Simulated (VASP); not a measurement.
# Si5Ge3 (C2) in VASP: notebook, part 2 of 2

VASP 6.6.1. The steps go on from the part before.

### 3 Relaxation of cell and atoms, PBEsol

Contents of INCAR:

```
SYSTEM = Si5Ge3
PREC = Accurate
ENCUT = 600
EDIFF = 1E-7
ISMEAR = 0
SIGMA = 0.03
LREAL = .False.
LASPH = .True.
NELM = 80
ALGO = Normal
ISIF = 3
LWAVE = .False.
LCHARG = .False.
GGA = PS
IBRION = 2
NSW = 90
EDIFFG = -0.005
LUSENCCL = .False.
```

Contents of KPOINTS:

```
Automatic mesh
0
Gamma
  6 6 6
  0 0 0
```

Contents of POSCAR:

```
Si5Ge3                                  
1.0
    0.0000000000      5.5149453632      5.5149376619
    5.5147967656     -0.0000154610      5.5149531215
    5.5147967656      5.5149608243     -0.0000154596
  Si              Ge            
    10     6
Direct
     0.3722704478538207    0.3723714093585451    0.3775834748836829
     0.3710231967138992    0.3764199151889169    0.8763587508663572
     0.3761981372308265    0.8763587508663572    0.3764199151889169
     0.8777746679039513    0.3775834748836829    0.3723714093585451
     0.8790046187023950    0.3734376964582681    0.8737529142042173
     0.8738047706351197    0.8737529142042173    0.3734376964582681
     0.2498623400724368    0.2501376599275632    0.2501376599275632
     0.2486780963727915    0.2542003602758983    0.7484495786882727
     0.2527939219167915    0.7472060780832083    0.7472060780832083
     0.7486719646630373    0.7484495786882727    0.2542003602758983
     0.3719497650897745    0.8778419731573044    0.8722342840312940
     0.8779739777216269    0.8722342840312940    0.8778419731573044
     0.2485773234745227    0.7483790893223732    0.2544753751296264
     0.7499158093908512    0.2500841906091488    0.2500841906091488
     0.7485682120734777    0.2544753751296264    0.7483790893223732
     0.7529327501846771    0.7470672498153229    0.7470672498153229
```

Potentials or basis: VASP PAW PBE potentials, release 64 (Si, Ge_d).

The run is started by

```bash
cat potpaw_PBE.64/Si/POTCAR potpaw_PBE.64/Ge_d/POTCAR > POTCAR
mpirun -np 1 vasp_std > vasp.out
```

OUTCAR:

```text
SYSTEM = Si5Ge3
   PREC = Accurate
   ENCUT = 600
   EDIFF = 1E-7
   ISMEAR = 0
   LREAL = .False.
   LASPH = .True.
   NELM = 80
   ISIF = 3
   GGA = PS
   IBRION = 2
   NSW = 90
   EDIFFG = -0.005

 ion  position               nearest neighbor table
   1  0.372  0.372  0.378-   8 2.36   7 2.37  13 2.39  14 2.40
   2  0.371  0.376  0.876-   9 2.36   8 2.37   7 2.38  15 2.40
   3  0.376  0.876  0.376-   9 2.36  10 2.37   7 2.38  13 2.40
   4  0.878  0.378  0.372-  10 2.36   7 2.37  15 2.39  14 2.40
   5  0.879  0.373  0.874-   8 2.35  16 2.38  15 2.39  14 2.40
   6  0.874  0.874  0.373-  10 2.35  16 2.38  13 2.39  14 2.40
[... 8 lines left out ...]
  15  0.749  0.254  0.748-   5 2.39   4 2.39   2 2.40  12 2.43
  16  0.753  0.747  0.747-   5 2.38   6 2.38  11 2.43  12 2.43

  LATTYP: Found a body centered tetragonal cell.
 ALAT       =     7.7993488111
 C/A-ratio  =     1.4141685156

  Lattice vectors:

 A1 = (  -5.5147967656,   0.0000154610,  -5.5149531215)
 A2 = (  -5.5147967656,  -0.0000154611,   5.5149531215)
 A3 = (   5.5147967656,   5.5149608243,  -0.0000154596)

Analysis of symmetry for initial positions (statically):
=====================================================================
 Subroutine PRICEL returns:
 Original cell was already a primitive cell.

 Routine SETGRP: Setting up the symmetry group for a
 body centered tetragonal supercell.

 Subroutine GETGRP returns: Found  2 space group operations
 (whereof  2 operations were pure point group operations)
 out of a pool of 16 trial point group operations.

The static configuration has the point symmetry C_2 .

Analysis of symmetry for dynamics (positions and initial velocities):
=====================================================================
 Subroutine PRICEL returns:
 Original cell was already a primitive cell.

 Routine SETGRP: Setting up the symmetry group for a
 body centered tetragonal supercell.

 Subroutine GETGRP returns: Found  2 space group operations
 (whereof  2 operations were pure point group operations)
 out of a pool of 16 trial point group operations.

The dynamic configuration has the point symmetry C_2 .

 Subroutine INISYM returns: Found  2 space group operations
 (whereof  2 operations are pure point group operations),
 and found     1 'primitive' translations

----------------------------------------------------------------------------------------

                                     Primitive cell

  volume of cell :     335.4623

  direct lattice vectors                    reciprocal lattice vectors
     0.000000000  5.514945363  5.514937662    -0.090665172  0.090662730  0.090662856
[... 160 lines left out ...]
  ext. energy  EPLUGINS =         0.00000000
  ---------------------------------------------------
  free energy    TOTEN  =       -86.91885809 eV

  energy without entropy =      -86.91885809  energy(sigma->0) =      -86.91885809

------------------------ aborting loop because EDIFF is reached ----------------------------------------

  FORCE on cell =-STRESS in cart. coord.  units (eV):
  Direction    XX          YY          ZZ          XY          YZ          ZX
  --------------------------------------------------------------------------------------
  -------------------------------------------------------------------------------------
  Total       -0.0163090     -0.0157806     -0.0161832     -0.0000000     -0.0005698     -0.0000000
  in kB       -0.0778922     -0.0753685     -0.0772915     -0.0000000     -0.0027211     -0.0000000
  external PRESSURE =      -0.0768507 kB  Pullay stress =       0.0000000 kB

 VOLUME and BASIS-vectors are now :
 -----------------------------------------------------------------------------
  energy-cutoff  :      600.00
  volume of cell :      335.46
      direct lattice vectors                 reciprocal lattice vectors
     0.000000000  5.514945363  5.514937662    -0.090665172  0.090662730  0.090662856
     5.514796766 -0.000015461  5.514953121     0.090665172 -0.090662221  0.090662348
     5.514796766  5.514960824 -0.000015460     0.090665172  0.090662221 -0.090662348

 POSITION                                       TOTAL-FORCE (eV/Angst)
 -----------------------------------------------------------------------------------
      4.13585      4.13540      4.10665         0.000198     -0.001978      0.004080
      6.90882      6.87925      4.12209        -0.001817      0.003396     -0.000131
      6.90882      4.15064      6.90778        -0.001817     -0.003396      0.000131
      4.13585      6.89449      6.92322         0.000198      0.001978     -0.004080
      6.87800      9.66637      6.90713         0.001572     -0.003593      0.000401
      6.87800      6.87847      9.63768         0.001572      0.003593     -0.000401
[... 8 lines left out ...]
      5.53054      8.25559      5.53172        -0.000075     -0.003939      0.000949
      8.23985      8.27242      8.27241        -0.005123     -0.000000      0.000000
 -----------------------------------------------------------------------------------
    total drift:                                0.000022     -0.000001      0.000001

  FREE ENERGIE OF THE ION-ELECTRON SYSTEM (eV)
  ---------------------------------------------------
  free  energy   TOTEN  =       -86.9188580912 eV

  energy  without entropy=      -86.9188580912  energy(sigma->0) =      -86.91885809

--------------------------------------- Ionic step        2  -------------------------------------------

 number of electron     124.0000006 magnetization

 Free energy of the ion-electron system (eV)
  ---------------------------------------------------
  ext. energy  EPLUGINS =         0.00000000
  ---------------------------------------------------
  free energy    TOTEN  =       -86.91886656 eV

  energy without entropy =      -86.91886656  energy(sigma->0) =      -86.91886656

 E-fermi :   5.6261     XC(G=0):  -9.7992

 val. band max:        5.4357554783   @ k =   0.0000   0.0000   0.0000
 cond. band min:       5.7800965851   @ k =   0.0000   0.0000   0.0000
 fundamental gap:      0.3443411068
 Fermi energy:         5.6260544053

 k-point     1 :       0.0000    0.0000    0.0000
  band No.  band energies     occupation
      1     -18.9897      2.00000
      2     -18.9728      2.00000
      3     -18.9428      2.00000
      4     -18.9352      2.00000
      5     -18.8745      2.00000
      6     -18.8742      2.00000
[... 1837 lines left out ...]
     73       8.1650      0.00000
     74       9.1198      0.00000

 [... further k-points ...]

------------------------ aborting loop because EDIFF is reached ----------------------------------------

  FORCE on cell =-STRESS in cart. coord.  units (eV):
  Direction    XX          YY          ZZ          XY          YZ          ZX
  --------------------------------------------------------------------------------------
  -------------------------------------------------------------------------------------
  Total        0.0025998      0.0024582      0.0025197      0.0000000     -0.0009386      0.0000000
  in kB        0.0124184      0.0117423      0.0120360      0.0000000     -0.0044836      0.0000000
  external PRESSURE =       0.0120656 kB  Pullay stress =       0.0000000 kB

 VOLUME and BASIS-vectors are now :
 -----------------------------------------------------------------------------
  energy-cutoff  :      600.00
  volume of cell :      335.41
      direct lattice vectors                 reciprocal lattice vectors
    -0.000000000  5.514673482  5.514659084    -0.090669631  0.090667199  0.090667436
     5.514525579 -0.000024934  5.514684019     0.090669631 -0.090666379  0.090666616
     5.514525579  5.514698417 -0.000024934     0.090669631  0.090666379 -0.090666616

 POSITION                                       TOTAL-FORCE (eV/Angst)
 -----------------------------------------------------------------------------------
      4.13565      4.13510      4.10664         0.000022      0.000200      0.000137
      6.90839      6.87908      4.12188         0.000280      0.000304      0.000242
      6.90839      4.15027      6.90744         0.000280     -0.000304     -0.000242
      4.13565      6.89424      6.92268         0.000022     -0.000200     -0.000137
      6.87774      9.66572      6.90680        -0.000508     -0.000151     -0.000508
      6.87774      6.87830      9.63718        -0.000508      0.000151      0.000508
[... 8 lines left out ...]
      5.53026      8.25500      5.53148        -0.000283      0.000197     -0.000556
      8.23920      8.27201      8.27199         0.000576      0.000000     -0.000000
 -----------------------------------------------------------------------------------
    total drift:                                0.000020     -0.000001      0.000001

  FREE ENERGIE OF THE ION-ELECTRON SYSTEM (eV)
  ---------------------------------------------------
  free  energy   TOTEN  =       -86.9188665566 eV

  energy  without entropy=      -86.9188665566  energy(sigma->0) =      -86.91886656

 reached required accuracy - stopping structural energy minimisation
```

Wall time 26 min (1 × NVIDIA H100 80GB with 1 thread of AMD EPYC 7R13 (Zen 3), shared host); peak memory 2.4 GiB.

Results:

```yaml
Free_energy: -86.9189 eV
Relaxed_volume: 20.96 Å³/atom
Relaxed_cell: a = 7.799 Å, b = 7.799 Å, c = 7.799 Å, α = 60.00°, β = 60.00°, γ = 60.00°
Space_group_after_relaxing_to_0.05_Å: C2 (No. 5)
Energy_gained_by_relaxing: 0.0 meV/atom
Ionic_steps: 2
Pressure_after_relaxing: 0.0 GPa
Band_gap_on_the_k_mesh: 0.34 eV, direct
```

Final structure:
```cif
data_structure
_symmetry_space_group_name_H-M 'P 1'
_symmetry_Int_Tables_number 1
_cell_length_a 7.7989
_cell_length_b 7.7988
_cell_length_c 7.7988
_cell_angle_alpha 60.001
_cell_angle_beta 60.000
_cell_angle_gamma 60.000
_cell_volume 335.41
loop_
_atom_site_label
_atom_site_type_symbol
_atom_site_fract_x
_atom_site_fract_y
_atom_site_fract_z
_atom_site_occupancy
Si1 Si 0.37228 0.37240 0.37756 1
Si2 Si 0.37105 0.37640 0.87637 1
Si3 Si 0.37619 0.87637 0.37640 1
Si4 Si 0.87776 0.37756 0.37240 1
Si5 Si 0.87898 0.37346 0.87374 1
Si6 Si 0.87381 0.87374 0.37346 1
Si7 Si 0.24987 0.25013 0.25013 1
Si8 Si 0.24870 0.25417 0.74846 1
Si9 Si 0.25277 0.74723 0.74723 1
Si10 Si 0.74867 0.74846 0.25417 1
Ge1 Ge 0.37192 0.87787 0.87222 1
Ge2 Ge 0.87800 0.87222 0.87787 1
Ge3 Ge 0.24859 0.74836 0.25450 1
Ge4 Ge 0.74990 0.25010 0.25010 1
Ge5 Ge 0.74856 0.25450 0.74836 1
Ge6 Ge 0.75296 0.74704 0.74704 1
```

Levels at points of the mesh, in eV from the valence-band top:
```csv
k point,band 59,band 60,band 61,band 62,band 63,band 64,band 65,band 66
"(0.00, 0.00, 0.00)",-1.16,-0.01,-0.01,0.00,0.34,0.43,0.49,0.58
"(0.50, 0.00, 0.00)",-0.90,-0.88,-0.75,-0.73,1.15,1.28,1.30,1.40
"(0.00, 0.50, 0.00)",-0.91,-0.89,-0.74,-0.72,1.15,1.27,1.29,1.42
"(0.50, 0.50, 0.00)",-1.49,-1.43,-1.38,-1.30,0.87,1.06,2.06,2.19
"(0.50, 0.00, 0.50)",-1.52,-1.46,-1.34,-1.29,0.89,1.04,2.05,2.18
"(0.00, 0.50, 0.50)",-1.48,-1.48,-1.35,-1.30,0.88,1.05,2.08,2.15
```

Caveat: the PAW data sets were made with another functional, which shifts forces and pressure a little.
